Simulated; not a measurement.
Theory: DFT PBE, scalar-relativistic, plane waves, PAW. All cells share a 420 eV cutoff and Γ-centred k meshes spaced at most about 0.3 Å⁻¹ (2π included). No spin polarisation in the final relaxations.

These are static total energies at zero pressure. All come from trial cells, and lower structures may exist.

Task: Which of these relaxed structures of Sc3GaN4 is the lowest in energy?
A.

Space group I4/mmm (No. 139). a = 4.480 Å, b = 4.480 Å, c = 8.883 Å, α = 90.00°, β = 90.00°, γ = 90.00°
| atom | site | symmetry | x | y | z |
| --- | --- | --- | --- | --- | --- |
| Sc | 2b | 4/mmm | 0.5000 | 0.5000 | 0.0000 |
| Sc | 4d | -4m2 | 0.5000 | 0.0000 | 0.2500 |
| Ga | 2a | 4/mmm | 0.0000 | 0.0000 | 0.0000 |
| N | 4e | 4mm | 0.5000 | 0.5000 | 0.2514 |
| N | 4c | mmm. | 0.0000 | 0.5000 | 0.0000 |

B.

Space group P-43m (No. 215). a = 4.809 Å, b = 4.809 Å, c = 4.809 Å, α = 90.00°, β = 90.00°, γ = 90.00°
| atom | site | symmetry | x | y | z |
| --- | --- | --- | --- | --- | --- |
| Sc | 3c | -42.m | 0.5000 | 0.0000 | 0.5000 |
| Ga | 1a | -43m | 0.0000 | 0.0000 | 0.0000 |
| N | 4e | .3m | 0.7569 | 0.2431 | 0.2431 |

C.

Space group P4/mmm (No. 123). a = 3.164 Å, b = 3.164 Å, c = 8.897 Å, α = 90.00°, β = 90.00°, γ = 90.00°
| atom | site | symmetry | x | y | z |
| --- | --- | --- | --- | --- | --- |
| Sc | 2h | 4mm | 0.5000 | 0.5000 | 0.2435 |
| Sc | 1b | 4/mmm | 0.0000 | 0.0000 | 0.5000 |
| Ga | 1a | 4/mmm | 0.0000 | 0.0000 | 0.0000 |
| N | 2g | 4mm | 0.0000 | 0.0000 | 0.2452 |
| N | 1d | 4/mmm | 0.5000 | 0.5000 | 0.5000 |
| N | 1c | 4/mmm | 0.5000 | 0.5000 | 0.0000 |

Result: C. It has Sc and Ga ordered on rock salt sites, space group P4/mmm (No. 123); the next, A, with Sc and Ga ordered on rock salt sites, space group I4/mmm (No. 139), lies 13 meV/atom higher. Counting N atoms around Ga and Sc (those within 1.25 times the shortest such distance or 1.15 times the sum of covalent radii), the lowest and the next both have Sc 6, Ga 6.

Cells relaxed within their symmetry can be saddle points. Some types were kept out of the candidates beforehand, so the set may lack a known form.

Cost: 3 of the runs behind this (PBE cell relaxation; inputs of 8 atoms) needed 26 to 57 s of wall time each, on one thread of Intel Xeon Platinum 8488C (Sapphire Rapids). Launch command: `dft run input.yaml --threads 1 --pin off --max-ram 2560MiB --backend cpu --events-out ev --progress --plain --runs-dir out`. The hosts were shared, so the times are rough. The program was a development build.
